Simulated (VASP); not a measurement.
# Co: self-consistent run

Co, P-3m1 (no. 164), 2 atoms in the cell. PBEsol; PAW potentials Co (PBE set).

The cell is changed on purpose: last atom moved by 0.05 Å along z, cell strained by -1.0% along z.

What the run is for: forces.

## Input

INCAR:
```
GGA      = PS             # functional
ISPIN    = 2              # spin polarisation
MAGMOM   = 2 2            # initial moments
LORBIT   = 11             # projections on sites
ISMEAR   = 1              # smearing method
SIGMA    = 0.05           # smearing width, eV
LWAVE    = F              # write WAVECAR
LCHARG   = F              # write CHGCAR
ISIF     = 2              # what is computed and relaxed
PREC     = Accurate       # precision mode
LASPH    = T              # aspherical terms in the spheres
LREAL    = F              # projectors in reciprocal space
ALGO     = Normal         # electronic algorithm
EDIFF    = 1E-8           # SCF threshold, eV
NELM     = 200            # most SCF steps
GGA_COMPAT= F            
ENCUT    = 710            # plane-wave cutoff, eV
LMAXMIX  = 4              # l up to which the mixer works
KPAR     = 8            
NBANDS   = 32             # bands
ADDGRID  = F             
```

KPOINTS:
```
Automatic mesh
0
Gamma
  24 24 13
  0 0 0
```

POSCAR:
```
Co
1.0
    2.4873648738      0.0000000000      0.0000000000
   -1.2436824369      2.1541211692      0.0000000000
    0.0000000000      0.0000000000      4.0226566084
Co
2
Direct
    0.3333333300      0.6666666700      0.7401390000
    0.6666666700      0.3333333300      0.2721663000
```

Commands:
```
cat potpaw_PBE.64/Co/POTCAR > POTCAR
mpirun -np 8 vasp_std > vasp.out
```

## Result

- Pressure (GPa): -6.75
- Magnetisation (muB): 3.226
- Gap on the mesh (eV): 0.000
- Fermi level (eV): 10.206

The largest force is 0.903 eV/A.

Limits: The moments start parallel; another order may lie lower.

VASP 6.6.1 took 181 s on 8 cores (Intel Xeon Platinum 8488C (Sapphire Rapids)), a shared host.
